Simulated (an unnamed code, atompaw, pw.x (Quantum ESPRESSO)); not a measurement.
pw.x on diamond Si: one setting changed

Potential: PAW, atompaw 4.2.0.5, PBE; core [Ne], reference 3s2 3p2; waves: 3s (bound): rc 2.75 bohr; 3s channel at 1.85 Ry: rc 1.45 bohr; 3p (bound): rc 1.84 bohr; 3p channel at 1.1 Ry: rc 2.75 bohr; 3d channel at 0.3 Ry: rc 2.75 bohr; 3d channel at 1.85 Ry: rc 2.30 bohr; local part: vpsmatchnc scheme with l = 3 at 0 Ry, radius 1.95 bohr; core correction: smooth core density matched at 1.40 bohr; augmentation: sinc compensation charge, radius 2.00 bohr; PAW radius 2.75 bohr; waves and projectors: custom polynom vanderbiltortho.

The reference run (k-mesh 8³, cutoffs 40/400 Ry, Fermi–Dirac 0.01 Ry, mixing_beta 0.4, conv_thr 1e-9, no spin) gives -0.04 GPa at 20.463 Å³/atom, where all-electron LAPW gives -0.05 GPa. This run, with its own iteration cap, changes ecutwfc to 3, a wrong or extreme entry chosen on purpose.

```
&control
  calculation='scf', prefix='x', pseudo_dir='./', outdir='./tmp', tstress=.true., disk_io='none'
/
&system
  ibrav=0, nat=2, ntyp=1, ecutwfc=3, ecutrho=400, nbnd=11,
  occupations='smearing', smearing='fd', degauss=0.01
/
&electrons
  conv_thr=1e-09, mixing_beta=0.4, electron_maxstep=70
/
ATOMIC_SPECIES
Si 1.0 Si.UPF
CELL_PARAMETERS angstrom
  0.00000000 2.73520428 2.73520428
  2.73520428 0.00000000 2.73520428
  2.73520428 2.73520428 0.00000000
ATOMIC_POSITIONS crystal
Si 0.0000 0.0000 0.0000
Si 0.2500 0.2500 0.2500
K_POINTS automatic
8 8 8 0 0 0
```

```bash
pw.x < Si.scf.in > Si.scf.out
```

Question: How does the run end?

Answer: It stops with "cdiaghg: S matrix not positive definite".

```
Message from routine setup:
     using ibrav=0 with symmetry is DISCOURAGED, use correct ibrav instead
     lattice parameter (alat)  =       7.3098  a.u.
     unit-cell volume          =     276.1823 (a.u.)^3
     number of electrons       =         8.00
     number of Kohn-Sham states=           11
     kinetic-energy cutoff     =       3.0000  Ry
     charge density cutoff     =     400.0000  Ry
     scf convergence threshold =      1.0E-09
     Exchange-correlation= SLA PW PBX PBC
     number of k points=    29  Fermi-Dirac smearing, width (Ry)=  0.0100
     Error in routine cdiaghg (64):
     S matrix not positive definite
```

The run took about 1.4 s on one core of a shared host (Intel(R) Xeon(R) 6975P-C, 192 threads, 756 GiB, load 107).

The version of Quantum ESPRESSO was 7.5.
